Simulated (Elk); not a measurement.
A metal with nuclear charge 71.82 (Lu–Hf)

In a virtual crystal each site holds one averaged atom with a fractional nuclear charge, a model of a random alloy or of doping without local disorder.

Elk 11.2.3 (with local patches), all-electron APW+lo, LDA, scalar-relativistic bands, R·Kmax = 7.5, lmax = 8, energies extrapolated to zero smearing, Fermi–Dirac smearing of 0.054 eV, spheres of 2.60 bohr, meshes bcc 15×15×15, fcc 14×14×14, hcp 13×13×7; all structures at 24.94 Å³/atom, hcp at c/a = 1.62. For eight real non-magnetic metals such differences agreed with a second LAPW code within 2 meV/atom on the same meshes, but the meshes themselves leave up to 10 meV/atom. N(EF) comes from the interpolated density of states. The volume was set, not relaxed.

```csv
structure,"E − E(bcc, no spin) (meV/atom)","N(EF), interpolated DOS (states/eV/atom)"
bcc,0.0,?
fcc,-136.1,?
hcp,-218.7,0.81
```

Problem. Give the missing entry: row "fcc", column "N(EF), interpolated DOS (states/eV/atom)".

Solution. 1.62.

Problem. Fill in "N(EF), interpolated DOS (states/eV/atom)" for the row "bcc".

Solution. 2.32.

Time and hardware: 3 timed runs behind this needed 35 to 77 s of wall time each, on one thread of Arm Neoverse N1. Launch command: `OMP_NUM_THREADS=1 elk`. The hosts were shared with other jobs, which can slow a run.
